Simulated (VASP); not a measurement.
# CoSi2 in VASP: relaxation of the atoms with PBE

Aim: the relaxation of the atoms of CoSi2 with PBE.

All numbers are computed with VASP 6.6.1; they aren't measurements. Logs are shortened: lines on timing, memory, paths and dates and some standing lists are left out, and cuts for length are marked.

### 1 The structure

The cell holds a slab with vacuum, 6 atoms: a = 3.867 Å, b = 3.867 Å, c = 30.480 Å, α = 90.00°, β = 90.00°, γ = 120.00°.

The cell was built by a generator and needn't be a form met in nature.

### 2 Relaxation of the atoms, PBE

Contents of INCAR:

```
SYSTEM = CoSi2
ALGO = Normal
DIPOL = 0.5 0.5 0.500
EDIFF = 1E-7
EDIFFG = -0.02
ENCUT = 520
GGA = PE
IBRION = 2
IDIPOL = 3
ISIF = 2
ISMEAR = 1
KPAR = 2
LASPH = .TRUE.
LCHARG = .FALSE.
LDIPOL = .TRUE.
LREAL = .FALSE.
LWAVE = .FALSE.
NELM = 120
NSW = 90
PREC = Accurate
SIGMA = 0.1
```

Contents of KPOINTS:

```
k-points
0
G
  10 10 1
  0 0 0
```

Contents of POSCAR:

```
CoSi2
1.0
    3.8668983000      0.0000000000      0.0000000000
   -1.9334491000      3.3488322000      0.0000000000
    0.0000000000      0.0000000000     30.4797357100
Si Co
4 2
Direct
    0.6666670000      0.3333330000      0.4258764300
    0.0000000000      1.0000000000      0.4752921400
    0.3333340000      0.6666660000      0.5247078600
    0.6666670000      0.3333330000      0.5741235700
    0.3333340000      0.6666660000      0.4505842900
    0.0000000000      1.0000000000      0.5494157100
```

Potentials or basis: VASP PAW PBE potentials, release 64 (Si, Co).

Launch:

```
$ cat potpaw_PBE.64/Si/POTCAR potpaw_PBE.64/Co/POTCAR > POTCAR
$ mpirun -np 2 vasp_std > vasp.out
```

OUTCAR:

```text
SYSTEM = CoSi2
   EDIFF = 1E-7
   EDIFFG = -0.02
   ENCUT = 520
   GGA = PE
   IBRION = 2
   ISIF = 2
   ISMEAR = 1
   LASPH = .TRUE.
   LREAL = .FALSE.
   NELM = 120
   NSW = 90
   PREC = Accurate

 ion  position               nearest neighbor table
   1  0.667  0.333  0.426-   5 2.36   5 2.36   5 2.36   2 2.69   2 2.69   2 2.69
   2  0.000  0.000  0.475-   6 2.26   5 2.36   5 2.36   5 2.36   1 2.69   3 2.69   3 2.69   1 2.69
                             1 2.69   3 2.69
   3  0.333  0.667  0.525-   5 2.26   6 2.36   6 2.36   6 2.36   4 2.69   2 2.69   2 2.69   4 2.69
                             4 2.69   2 2.69
   4  0.667  0.333  0.574-   6 2.36   6 2.36   6 2.36   3 2.69   3 2.69   3 2.69
   5  0.333  0.667  0.451-   3 2.26   2 2.36   2 2.36   1 2.36   1 2.36   1 2.36   2 2.36
   6  0.000  0.000  0.549-   2 2.26   3 2.36   3 2.36   4 2.36   4 2.36   4 2.36   3 2.36

  LATTYP: Found a hexagonal cell.
 ALAT       =     3.8668983000
 C/A-ratio  =     7.8822180842

  Lattice vectors:

 A1 = (   3.8668983000,   0.0000000000,   0.0000000000)
 A2 = (  -1.9334491000,   3.3488322000,   0.0000000000)
 A3 = (   0.0000000000,   0.0000000000,  30.4797357100)

Analysis of symmetry for initial positions (statically):
=====================================================================
 Subroutine PRICEL returns:
 Original cell was already a primitive cell.

 Routine SETGRP: Setting up the symmetry group for a
 hexagonal supercell.

 Subroutine GETGRP returns: Found 12 space group operations
 (whereof  6 operations were pure point group operations)
 out of a pool of 24 trial point group operations.

The static configuration has the point symmetry C_3v.
 The point group associated with its full space group is D_3d.

Analysis of symmetry for dynamics (positions and initial velocities):
=====================================================================
 Subroutine PRICEL returns:
 Original cell was already a primitive cell.

 Routine SETGRP: Setting up the symmetry group for a
 hexagonal supercell.

 Subroutine GETGRP returns: Found 12 space group operations
 (whereof  6 operations were pure point group operations)
 out of a pool of 24 trial point group operations.

The dynamic configuration has the point symmetry C_3v.
 The point group associated with its full space group is D_3d.

 Subroutine INISYM returns: Found 12 space group operations
 (whereof  6 operations are pure point group operations),
 and found     1 'primitive' translations

----------------------------------------------------------------------------------------

                                     Primitive cell

  volume of cell :     394.7002

  direct lattice vectors                    reciprocal lattice vectors
     3.866898300  0.000000000  0.000000000     0.258605198  0.149305775  0.000000000
    -1.933449100  3.348832200  0.000000000     0.000000000  0.298611558  0.000000000
     0.000000000  0.000000000 30.479735710     0.000000000  0.000000000  0.032808683

  length of vectors
     3.866898300  3.866898308 30.479735710     0.298611558  0.298611558  0.032808683

  position of ions in fractional coordinates (direct lattice)
     0.666667000  0.333333000  0.425876430
     0.000000000  0.000000000  0.475292140
     0.333334000  0.666666000  0.524707860
     0.666667000  0.333333000  0.574123570
     0.333334000  0.666666000  0.450584290
     0.000000000  0.000000000  0.549415710

  ion indices of the primitive-cell ions
   primitive index   ion index
                 1           1
                 2           2
                 3           3
                 4           4
                 5           5
                 6           6

----------------------------------------------------------------------------------------

 KPOINTS: k-points

Automatic generation of k-mesh.
 Grid dimensions read from file:
 generate k-points for:   10   10    1

 Generating k-lattice:

  Cartesian coordinates                     Fractional coordinates (reciprocal lattice)
     0.025860520  0.014930578  0.000000000     0.100000000  0.000000000  0.000000000
     0.000000000  0.029861156  0.000000000     0.000000000  0.100000000  0.000000000
     0.000000000  0.000000000  0.032808683     0.000000000  0.000000000  1.000000000

  Length of vectors
     0.029861156  0.029861156  0.032808683

  Shift w.r.t. Gamma in fractional coordinates (k-lattice)
     0.000000000  0.000000000  0.000000000

 Subroutine IBZKPT returns following result:
 ===========================================

 Found     14 irreducible k-points:

 Following reciprocal coordinates:
            Coordinates               Weight
  0.000000  0.000000  0.000000      1.000000
  0.100000  0.000000  0.000000      6.000000
  0.200000  0.000000  0.000000      6.000000
  0.300000  0.000000  0.000000      6.000000
  0.400000  0.000000  0.000000      6.000000
  0.500000  0.000000  0.000000      3.000000
  0.100000  0.100000  0.000000      6.000000
  0.200000  0.100000  0.000000     12.000000
  0.300000  0.100000  0.000000     12.000000
  0.400000  0.100000  0.000000     12.000000
  0.200000  0.200000  0.000000      6.000000
  0.300000  0.200000  0.000000     12.000000
  0.400000  0.200000  0.000000      6.000000
  0.300000  0.300000  0.000000      6.000000
   k-points           NKPTS =     14   k-points in BZ     NKDIM =     14   number of bands    NBANDS=     21
   number of dos      NEDOS =    301   number of ions     NIONS =      6
   total plane-waves  NPLWV = 216000
   dimension x,y,z NGX =    30 NGY =   30 NGZ =  240
   dimension x,y,z NGXF=    60 NGYF=   60 NGZF=  480
   ions per type =               4   2
   NGX,Y,Z   is equivalent  to a cutoff of  12.90, 12.90, 13.09 a.u.
   NGXF,Y,Z  is equivalent  to a cutoff of  25.80, 25.80, 26.18 a.u.
 SYSTEM =  CoSi2
   PREC   = accura    normal or accurate (medium, high low for compatibility)
   ISTART =      0    job   : 0-new  1-cont  2-samecut
   ICHARG =      2    charge: 1-file 2-atom 10-const
   ISPIN  =      1    spin polarized calculation?
   LNONCOLLINEAR =      F non collinear calculations
   LSORBIT =      F    spin-orbit coupling
   LASPH  =      T    aspherical Exc in radial PAW
   ENCUT  =  520.0 eV  38.22 Ry    6.18 a.u.   7.19  7.19 56.67*2*pi/ulx,y,z
   NELM   =    120;   NELMIN=  2; NELMDL= -5     # of ELM steps
   EDIFF  = 0.1E-06   stopping-criterion for ELM
   LREAL  =      F    real-space projection
   EDIFFG = -.2E-01   stopping-criterion for IOM
   NSW    =     90    number of steps for IOM
   IBRION =      2    ionic relax: 0-MD 1-quasi-New 2-CG
   NFREE  =      1    steps in history (QN), initial steepest desc. (CG)
   ISIF   =      2    stress and relaxation
   ISYM   =      2    0-nonsym 1-usesym 2-fastsym
   POTIM  = 0.5000    time-step for ionic-motion
   TEBEG  =    0.0;   TEEND  =   0.0 temperature during run
   PSTRESS=    0.0 pullay stress
   NELECT =      34.0000    total number of electrons
   NUPDOWN=      -1.0000    fix difference up-down
   EMIN   =  10.00;   EMAX   =-10.00  energy-range for DOS
   EFERMI =   0.00;   METHOD = LEGACY
   ISMEAR =     1;   SIGMA  =   0.10  broadening in eV -4-tet -1-fermi 0-gaus
   EFERMI_NEDOS =   21; number of points for ismear=-14 and -15
   IALGO  =     38    algorithm
   IMIX   =      4    mixing-type and parameters
     AMIX     =   0.40;   BMIX     =  1.00
     AMIX_MAG =   1.60;   BMIX_MAG =  1.00
  volume/ion in A,a.u.               =      65.78       443.93
  Fermi-wavevector in a.u.,A,eV,Ry     =   0.723012  1.366294  7.112391  0.522746
  Thomas-Fermi vector in A             =   1.813120
   LORBIT       =      0    0 simple, 1 ext, 2 COOP (PROOUT), +10 PAW based schemes
   GGA     = PE    functional components
   LHFCALC =     F    Hartree Fock is set to
   AEXX    =    0.0000 exact exchange contribution
   IVDW    =     0    specifies the selected vdW correction
   LEPSILON=     F    determine dielectric tensor
   LRPA    =     F    only Hartree local field effects (RPA)
 conjugate gradient relaxation of ions
 non-spin polarized calculation
 Methfessel and Paxton  Order N= 1 SIGMA  =   0.10
  energy-cutoff  :      520.00
  volume of cell :      394.70
 maximum number of plane-waves:     10681
 NGX is ok and might be reduce to    30
   NGX = 15   NGY = 15   NGZ =113

--------------------------------------- Ionic step        1  -------------------------------------------

 number of electron      33.9999992 magnetization

 Free energy of the ion-electron system (eV)
  ---------------------------------------------------
  ext. energy  EPLUGINS =         0.00000000
  ---------------------------------------------------
  free energy    TOTEN  =       -36.21687031 eV

  energy without entropy =      -36.21929007  energy(sigma->0) =      -36.21767690

------------------------ aborting loop because EDIFF is reached ----------------------------------------

  FORCE on cell =-STRESS in cart. coord.  units (eV):
  Direction    XX          YY          ZZ          XY          YZ          ZX
  --------------------------------------------------------------------------------------
  -------------------------------------------------------------------------------------
  Total       -5.6224928     -5.6224929     -0.1596950     -0.0000001      0.0000000      0.0000000
  in kB      -22.8229699    -22.8229704     -0.6482380     -0.0000003      0.0000000      0.0000000
  external PRESSURE =     -15.4313928 kB  Pullay stress =       0.0000000 kB
[... 261 lines left out ...]
  FREE ENERGIE OF THE ION-ELECTRON SYSTEM (eV)
  ---------------------------------------------------
  free  energy   TOTEN  =       -36.3047502344 eV

  energy  without entropy=      -36.3029959177  energy(sigma->0) =      -36.30416546

 dipolmoment           0.000000      0.000000     -0.000000 electrons x Angstroem

--------------------------------------- Ionic step        8  -------------------------------------------

 number of electron      33.9999992 magnetization

 dipolmoment           0.000000      0.000000      0.000000 electrons x Angstroem

 Free energy of the ion-electron system (eV)
  ---------------------------------------------------
  ext. energy  EPLUGINS =         0.00000000
  ---------------------------------------------------
  free energy    TOTEN  =       -36.30477684 eV

  energy without entropy =      -36.30299736  energy(sigma->0) =      -36.30418368

 E-fermi :  -2.1475     XC(G=0):  -2.9255

 val. band max:       -2.1918537443   @ k =   0.1000   0.1000   0.0000
 cond. band min:      -2.1123219980   @ k =   0.3000   0.2000   0.0000
 fundamental gap:      0.0795317463
 Fermi energy:        -2.1474539642

 k-point     1 :       0.0000    0.0000    0.0000
  band No.  band energies     occupation
      1     -14.4451      2.00000
      2     -12.4469      2.00000
      3      -8.8491      2.00000
      4      -5.8905      2.00000
      5      -5.8905      2.00000
      6      -5.6590      2.00000
[... 325 lines left out ...]
     20      -0.8963     -0.00000
     21       1.5561      0.00000

------------------------ aborting loop because EDIFF is reached ----------------------------------------

 vacuum level on the upper side and lower side of the slab       (xc-potential included)        -0.128        -0.128

  FORCE on cell =-STRESS in cart. coord.  units (eV):
  Direction    XX          YY          ZZ          XY          YZ          ZX
  --------------------------------------------------------------------------------------
  -------------------------------------------------------------------------------------
  Total       -4.3071622     -4.3071623      0.0186131     -0.0000001      0.0000000      0.0000000
  in kB      -17.4837453    -17.4837457      0.0755546     -0.0000003      0.0000000      0.0000000
  external PRESSURE =     -11.6306455 kB  Pullay stress =       0.0000000 kB
[... 21 lines left out ...]
  FREE ENERGIE OF THE ION-ELECTRON SYSTEM (eV)
  ---------------------------------------------------
  free  energy   TOTEN  =       -36.3047768409 eV

  energy  without entropy=      -36.3029973602  energy(sigma->0) =      -36.30418368

 reached required accuracy - stopping structural energy minimisation

 vacuum level on the upper side and lower side of the slab         2.851         2.851
```

It took 6.3 min on 2 MPI ranks of AMD EPYC 9R14 (Zen 4), shared host; peak memory 0.57 GiB.

Results:

```
Free energy                  : -36.3048 eV
Energy gained by relaxing    : 14.7 meV/atom
Ionic steps                  : 8
Largest force after relaxing : 0.011 eV/Å
Band gap on the k mesh       : none (metal or under the smearing width)
```

Forces in eV/Å, atoms in the order of the input:
```
Si   0.000  0.000  0.003
Si   0.000  0.000 -0.011
Si   0.000  0.000  0.011
Si   0.000  0.000 -0.003
Co   0.000  0.000 -0.010
Co   0.000  0.000  0.010
```

The path:
| step | energy change (eV) | largest force (eV/Å) | pressure (GPa) |
| --- | --- | --- | --- |
| 1 | 0.0000 | 0.7582 | -1.54 |
| 2 | -0.0681 | 0.3019 | -1.60 |
| 3 | -0.0713 | 0.2044 | -1.60 |
| 4 | -0.0776 | 0.1612 | -1.51 |
| 5 | -0.0870 | 0.0613 | -1.25 |
| 6 | -0.0873 | 0.0614 | -1.20 |
| 7 | -0.0879 | 0.0203 | -1.17 |
| 8 | -0.0879 | 0.0110 | -1.16 |

Final structure:
```xyz
6
Lattice="3.8669 0.0000 0.0000 -1.9334 3.3488 0.0000 0.0000 0.0000 30.4797" Properties=species:S:1:pos:R:3 pbc="T T T"
Si    1.9335    1.1163   13.0793
Si    0.0000    0.0000   14.4728
Si    0.0000    2.2326   16.0069
Si    1.9335    1.1163   17.4004
Co    0.0000    2.2326   13.7124
Co    0.0000    0.0000   16.7674
```

Levels at points of the mesh, in eV from the Fermi level:
```tsv
k point	band 14	band 15	band 16	band 17	band 18	band 19	band 20	band 21
(0.00, 0.00, 0.00)	-0.89	0.76	0.76	1.96	2.35	2.42	2.51	2.51
(0.50, 0.00, 0.00)	-1.36	-1.26	-1.05	-0.79	-0.11	1.16	1.70	2.34
```

Spin polarisation is off, so any magnetic state and its effect on volume and gap are missing.
